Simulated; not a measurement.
## Levels of theory for AlIn3N4 (ordering on wurtzite)

All numbers come from an electronic-structure code. No magnetic order and no zero-point or thermal motion; the cell was built from a prototype and may be hypothetical.

Structure: AlIn3N4 as one 8-atom ordering (P3m1) on the wurtzite lattice, at its r2SCAN minimum. It is trigonal, P3m1 (No. 156); a = 3.430 Å, c = 11.209 Å in the conventional setting, 14.27 Å³ an atom. Around Al lie 4 N at 1.86–2.05 Å; around In lie 4 N at 2.13–2.16 Å; around In lie 4 N at 2.12–2.16 Å; around In lie 4 N at 2.13–2.19 Å; around N lie 1 Al at 1.86 Å and 3 In at 2.12 Å; around N lie 4 In at 2.13–2.16 Å; around N lie 3 Al at 2.05 Å and 1 In at 2.19 Å.

```
Al In N
1.0
     3.42967    0.00000    0.00000
    -1.71483    2.97018    0.00000
     0.00000    0.00000   11.20864
Al In N
1 3 4
Cartesian
  0.0000 1.9801 0.0319
  0.0000 1.9801 5.5988
  1.7148 0.9901 2.6663
  1.7148 0.9901 8.5369
  0.0000 1.9801 1.8952
  0.0000 1.9801 7.7546
  1.7148 0.9901 4.8217
  1.7148 0.9901 10.7270
```

Relaxed lattice by functional, symmetry kept:
```json
{"functional": "PBE", "k mesh": "12×12×2", "a (Å)": "3.461", "c (Å)": "11.311", "volume (Å³/atom)": "14.67"}
{"functional": "r2SCAN", "k mesh": "12×12×2", "a (Å)": "3.430", "c (Å)": "11.209", "volume (Å³/atom)": "14.27"}
```

Band edges at fixed r2SCAN geometry:
```tsv
level	k mesh	gap (eV)	kind	edges	least direct gap (eV)
PBE	12×12×2	0.28	direct	Γ	0.28
PBE+SOC	12×12×2	0.28	direct	Γ	0.28
r2SCAN	12×12×2	0.59	direct	Γ	0.59
HSE06	6×6×2	1.26	direct	Γ	1.26
PBE0	6×6×2	1.90	direct	Γ	1.90
```
PBE, PBE+SOC: smearing of 0.02 eV; the others have fixed occupations.
Wave cutoffs: 420 eV, 500 eV (r2SCAN).

HSE06 gives a direct gap of 1.26 eV at Γ. Spin-orbit coupling changes the PBE gap by 0.00 eV, to 0.28 eV. With so small a gap spin-orbit coupling can invert the bands, which the size of the gap doesn't show: the edges may have crossed and parted again.

r2SCAN covers 31 % of the step from PBE to HSE06. Spin-orbit coupling moves the least or the direct gap by up to 0.01 eV, so it can be left out where a tenth of an eV counts. All these functionals give a gap of the same kind, direct.

Only the levels marked +SOC include spin-orbit coupling.

The meshes of the hybrids are coarse, so their gaps aren't converged to the digits shown.

Cost: 7 timed runs behind this (inputs of 8 atoms) took 12 s to 1.7 min of wall time each (median 48 s), on 2 threads of AMD EPYC 7R13 (Zen 3), plus one NVIDIA H100 GPU for 3 of the runs. Of these: PBE band structure, 12 s on 2 threads; r2SCAN single point, 17 s on 2 threads; PBE0 single point, 48 s on one NVIDIA H100 GPU, with 2 threads; PBE relaxation, 51 s on 2 threads; r2SCAN relaxation, 68 s on 2 threads; HSE06 single point, 1.7 min on one NVIDIA H100 GPU, with 2 threads. Each time covers all that its run computed. The hosts were shared, and the program was a development build.
